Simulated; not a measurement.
Method: DFT PBE, scalar-relativistic, plane waves, PAW. Settings: cutoff 420 eV, Γ-centred meshes spaced at most about 0.3 Å⁻¹, and about 0.25 Å⁻¹ or finer for metals (2π included), Gaussian smearing. No spin polarisation.

All energies are static (0 K, no zero-point motion).

Task: Which of these relaxed structures of Si2Sn is the lowest in energy?
A.

```cif
data_structure
_symmetry_space_group_name_H-M 'P6_3/mmc'
_symmetry_Int_Tables_number 194
_cell_length_a 3.7001
_cell_length_b 3.7001
_cell_length_c 10.9386
_cell_angle_alpha 90.000
_cell_angle_beta 90.000
_cell_angle_gamma 120.000
_cell_volume 129.69
loop_
_atom_site_label
_atom_site_type_symbol
_atom_site_symmetry_multiplicity
_atom_site_Wyckoff_symbol
_atom_site_fract_x
_atom_site_fract_y
_atom_site_fract_z
_atom_site_occupancy
Si1 Si 4 f 0.33333 0.66667 0.95242 1
Sn1 Sn 2 c 0.33333 0.66667 0.25000 1
```

B.

```cif
data_structure
_symmetry_space_group_name_H-M 'Fm-3m'
_symmetry_Int_Tables_number 225
_cell_length_a 6.5624
_cell_length_b 6.5624
_cell_length_c 6.5624
_cell_angle_alpha 90.000
_cell_angle_beta 90.000
_cell_angle_gamma 90.000
_cell_volume 282.62
loop_
_atom_site_label
_atom_site_type_symbol
_atom_site_symmetry_multiplicity
_atom_site_Wyckoff_symbol
_atom_site_fract_x
_atom_site_fract_y
_atom_site_fract_z
_atom_site_occupancy
Si1 Si 8 c 0.25000 0.75000 0.75000 1
Sn1 Sn 4 a 0.00000 0.00000 0.00000 1
```

C.

```cif
data_structure
_symmetry_space_group_name_H-M 'P-62m'
_symmetry_Int_Tables_number 189
_cell_length_a 5.6917
_cell_length_b 5.6917
_cell_length_c 4.3964
_cell_angle_alpha 90.000
_cell_angle_beta 90.000
_cell_angle_gamma 120.000
_cell_volume 123.34
loop_
_atom_site_label
_atom_site_type_symbol
_atom_site_symmetry_multiplicity
_atom_site_Wyckoff_symbol
_atom_site_fract_x
_atom_site_fract_y
_atom_site_fract_z
_atom_site_occupancy
Si1 Si 1 b 0.00000 0.00000 0.50000 1
Si2 Si 3 f 0.25233 0.25233 0.00000 1
Sn1 Sn 2 d 0.66667 0.33333 0.50000 1
```

Result: A. The next of these, C, lies 210 meV/atom higher. Forms: A P6_3/mmc; C P-62m; B anti-fluorite type, Fm-3m. Counting Si atoms around Sn (those within 1.25 times the shortest such distance or 1.15 times the sum of covalent radii; the shortest distance is added where it is long for a bond): A has Sn 8 from 3.1 Å; C has Sn 9 from 3.1 Å; B has Sn 8. All come from invented guesses. The lowest form computed isn't among them: it has Si and Sn ordered on diamond sites, space group P-3m1 (No. 164), 25.3 Å³/atom and lies 139 meV/atom below the best shown. Even the lowest of the cells shown lies +0.27 eV/atom against the elements.

Cells relaxed within their symmetry can be saddle points. Some structure types and database cells were kept out of the candidates from the start, so a known form may be missing.
